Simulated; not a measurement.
**La3InN (antiperovskite): zero-pressure volume and bulk modulus with PBEsol**

The task here is to estimate one member of a computed series from the others.

Computed with an electronic-structure code (DFT PBEsol, scalar-relativistic, plane waves, PAW, unless a step's input says otherwise).

1 further run of the same task is left out (it didn't finish). Runs told in other sessions of the task aren't counted.

## The system as given

It takes space group Pm-3m (No. 221, cubic). Conventional cell: a = 5.128 Å, b = 5.128 Å, c = 5.128 Å, α = 90.00°, β = 90.00°, γ = 90.00°. La (site symmetry 4/mmm) is surrounded by 2 N at 2.56 Å. Around In (site symmetry m-3m) lie 12 La at 3.63 Å. Around N (site symmetry m-3m) lie 6 La at 2.56 Å.

Coordinates:

```cif
data_structure
_symmetry_space_group_name_H-M 'Pm-3m'
_symmetry_Int_Tables_number 221
_cell_length_a 5.1275
_cell_length_b 5.1275
_cell_length_c 5.1275
_cell_angle_alpha 90.000
_cell_angle_beta 90.000
_cell_angle_gamma 90.000
_cell_volume 134.81
loop_
_atom_site_label
_atom_site_type_symbol
_atom_site_symmetry_multiplicity
_atom_site_Wyckoff_symbol
_atom_site_fract_x
_atom_site_fract_y
_atom_site_fract_z
_atom_site_occupancy
La1 La 3 c 0.00000 0.50000 0.50000 1
In1 In 1 a 0.00000 0.00000 0.00000 1
N1 N 1 b 0.50000 0.50000 0.50000 1
```

An earlier run on this cell at PBE gave 0.56 GPa at 26.962 Å³/atom (6×6×6 mesh), metallic.

The first run:

File input.yaml:

```yaml
crystal:
  lattice:
    - [5.1275010596, 0.0, 0.0]
    - [0.0, 5.1275010596, 0.0]
    - [0.0, 0.0, 5.1275010596]
  atoms:
    - { symbol: La, position: [0.0, 0.5, 0.5] }
    - { symbol: La, position: [0.5, 0.0, 0.5] }
    - { symbol: La, position: [0.5, 0.5, 0.0] }
    - { symbol: In, position: [0.0, 0.0, 0.0] }
    - { symbol: "N", position: [0.5, 0.5, 0.5] }
basis:
  ecutwfc: 420
  ecutrho_ratio: 4
kpoints:
  mp_grid: { grid: [6, 6, 6] }
hamiltonian:
  xc: pbesol
scf:
  occupations: { method: gaussian, width: 0.05 }
output:
  forces: true
  stress: true
  eigenvalues: true
```

Command:

```sh
$ dft run input.yaml --threads 8 --pin off --max-ram 12288MiB --backend cpu --events-out ev --progress --plain --runs-dir out
```

Among the steps run: At the given cell; Stepping to 26.524 Å³/atom; Stepping to 25.981 Å³/atom; Volume × 0.98 of the new zero; Volume × 1.02 of the new zero; Volume × 0.96 of the new zero; Volume × 1.04 of the new zero.

One table of the session follows, with a row left open; its other results are not shown here.

It belongs to the step «Energy and pressure against volume». 

| volume (Å³/atom) | energy (meV/atom) | pressure (GPa) |
| --- | --- | --- |
| 24.942 | 9.79 | 3.18 |
| 25.462 | 2.31 | 1.49 |
| 25.981 | 0.00 | -0.01 |
| 26.501 | ? | ? |
| 27.020 | 8.62 | -2.57 |

Q: Estimate the row for volume (Å³/atom) = 26.501 from the others.

Worked estimate for «energy (meV/atom)». A straight line through the neighbours (25.981, 0.00) and (27.020, 8.62) gives 0.00 + (8.62 − 0.00) × (26.501 − 25.981) / (27.020 − 25.981) = 4.31; a parabola fitted to 3 rows on both sides gives 2.11.

The run gave: energy (meV/atom): 2.26; pressure (GPa): -1.35. In «energy (meV/atom)» the line misses by +2.05 and the parabola by -0.15.

Wall-clock times with 5 atoms in the input, where recorded: PBEsol single point (7 runs), 1.1 s each; PBE single point, 1.6 s. They ran on 8 threads of Arm Neoverse V1. This isn't a like-for-like benchmark. The hosts were shared with other jobs. The program was a development build.
